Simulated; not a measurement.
**BP: band gap under strain**

How does strain move the band edges of BP built on the zincblende prototype, and do the functionals agree on it? States: -4.1 % strain along [111] alone; -0.9 % biaxial strain in the (111) plane, free along [111]; -1.9 % biaxial strain in x and y, free along z.

The runs shown are made with an electronic-structure code. PAW datasets, plane waves. The values are computed, spin-unpolarised, and not measurements.

### Step 1. The structure to begin with

The unstrained cell was relaxed with r2SCAN; in each strained cell the atoms were relaxed again with r2SCAN. Names of k-points are those of the unstrained zone, where strain can split equivalent points. First state: -4.1 % strain along [111] alone.

Space group R3m (No. 160), trigonal; conventional cell a = 3.208 Å, c = 7.534 Å, 11.19 Å³ an atom. Near B stand 4 P at 1.90–1.95 Å; near P stand 4 B at 1.90–1.95 Å.

Structure file:

```
B P
1.0
    -0.06230    2.20601    2.20601
     2.20601   -0.06230    2.20601
     2.20601    2.20601   -0.06230
B P
1 1
Direct
  0.99859 0.99859 0.99859
  0.25141 0.25141 0.25141
```

### Step 2. -4.1 % strain along [111] alone: PBE

input.yaml

```yaml
crystal:
  lattice:
    - [-0.0623030705, 2.2060126019, 2.2060126019]
    - [2.2060126019, -0.0623030705, 2.2060126019]
    - [2.2060126019, 2.2060126019, -0.0623030705]
  atoms:
    - { symbol: B, position: [-0.0014129916, -0.0014129916, -0.0014129916] }
    - { symbol: P, position: [0.2514129916, 0.2514129916, 0.2514129916] }
kpoints:
  mp_grid: { grid: [10, 10, 10] }
  band_path:
    path:
      - [0.0, 0.0, 0.0]
      - [-0.5, -0.5, 0.0]
      - [-0.375, -0.375, 0.25]
      - [-0.375, 0.0, 0.375]
      - [0.0, 0.0, 0.5]
      - [-0.5, -0.25, 0.25]
      - [0.0, 0.4, 0.4]
    npoints: 1
hamiltonian:
  xc: pbe
scf:
  occupations: { method: fermi_dirac, width: 0.02 }
  n_extra_bands: 4
output:
  forces: true
  stress: true
  eigenvalues: true
```

The runs that follow: -4.1 % strain along [111] alone: r2SCAN; -4.1 % strain along [111] alone: HSE06; -0.9 % biaxial strain in the (111) plane, free along [111]: PBE; -0.9 % biaxial strain in the (111) plane, free along [111]: r2SCAN; -0.9 % biaxial strain in the (111) plane, free along [111]: HSE06; -1.9 % biaxial strain in x and y, free along z: PBE; -1.9 % biaxial strain in x and y, free along z: r2SCAN; -1.9 % biaxial strain in x and y, free along z: HSE06.

Before running it: what results should come out?

As calculated:

Least gap in eV (negative: overlap):

```
                                                     state   PBE  r2SCAN  HSE06
                           -4.1 % strain along [111] alone  0.82    0.98   1.54
-0.9 % biaxial strain in the (111) plane, free along [111]  1.19    1.36   1.91
            -1.9 % biaxial strain in x and y, free along z  1.00    1.16   1.71
```

In words: Where both were run, the HSE06 gap lies +0.71 to +0.73 eV from PBE's, each on its own k points. In PBE the gap is least under -4.1 % strain along [111] alone (0.82 eV) and largest under -0.9 % biaxial strain in the (111) plane, free along [111] (1.19 eV).

Wall-clock times with 2 atoms in the input: PBE single point (3 runs), 0.93 to 1.1 s each; r2SCAN single point (3 runs), 1.7 to 1.9 s each; HSE06 single point (3 runs), 9.4 to 11 s each. They ran on 4 threads (processor not recorded). Each time covers all that its run computed. The program was a development build.
